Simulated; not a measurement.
Level of theory: DFT PBE, scalar-relativistic, plane waves, PAW. Settings: cutoff 420 eV, Γ-centred meshes spaced at most about 0.3 Å⁻¹, and about 0.25 Å⁻¹ or finer for metals (2π included), Gaussian smearing. No spin polarisation.

All energies are static (0 K, no zero-point motion).

Two relaxed structures of LiHf4O3:

A.

```
Li Hf O
1.0
     3.15701    0.00000    0.00000
    -1.57850    2.73405    0.00000
     0.00000    0.00000   13.07143
Li Hf O
1 4 3
Direct
  0.00000 0.00000 0.00000
  0.66667 0.33333 0.61059
  0.33333 0.66667 0.38941
  0.66667 0.33333 0.19936
  0.33333 0.66667 0.80064
  0.00000 0.00000 0.50000
  0.66667 0.33333 0.89986
  0.33333 0.66667 0.10014
```

B.

```
Li Hf O
1.0
    -1.56760    1.56760   11.14462
     1.56760   -1.56760   11.14462
     1.56760    1.56760  -11.14462
Li Hf O
1 4 3
Cartesian
  0.0000 0.0000 0.0000
  0.0000 0.0000 9.0031
  0.0000 0.0000 13.2862
  0.0000 0.0000 4.4283
  0.0000 0.0000 17.8610
  0.0000 0.0000 20.3685
  0.0000 0.0000 11.1446
  0.0000 0.0000 1.9208
```

Question: Which form is favoured at zero pressure, and by what margin per atom?

Answer: B is lower, by 31 meV/atom. A has space group P-3m1 (No. 164), 14.1 Å³/atom and no gap on its mesh; B has space group I4/mmm (No. 139), 13.7 Å³/atom and no gap. Counting O atoms around Hf and Li (those within 1.25 times the shortest such distance or 1.15 times the sum of covalent radii, 1.27 where that leaves under three; a plus sign parts nearer from farther groups; a slash parts the counts of unlike sites), A has Li 6, Hf 3 and B has Li 2+4, Hf 1/5. In A, Li is surrounded by 6 O at 2.24 Å, 6 Li at 3.16 Å and 6 Hf at 3.18 Å; around Hf on its first site lie 3 O at 2.33 Å and 9 Hf at 3.08–3.16 Å; O on a site of symmetry -3m has 6 Hf at 2.33 Å; 2 more sites not described. In B, Li has 2 O at 1.92 Å, 4 O at 2.22 Å and 8 Hf at 3.08 Å; Hf on its first site is surrounded by 5 O at 2.14–2.23 Å, 4 Li at 3.08 Å and 8 Hf at 3.14–3.18 Å; O on a site of symmetry 4mm has 1 Li at 1.92 Å, 4 Hf at 2.23 Å and 1 Hf at 2.51 Å; 2 more sites not described. Both come from invented guesses.

These runs have no spin–orbit coupling, which can matter for Hf. In P-3m1, I4/mmm an odd number of electrons in the primitive cell allows no gap without spin; a larger cell or a magnetic state could open one. A magnetic state wasn't ruled out in cells without spin, among them P-3m1, I4/mmm. Cells relaxed within their symmetry can be saddle points.
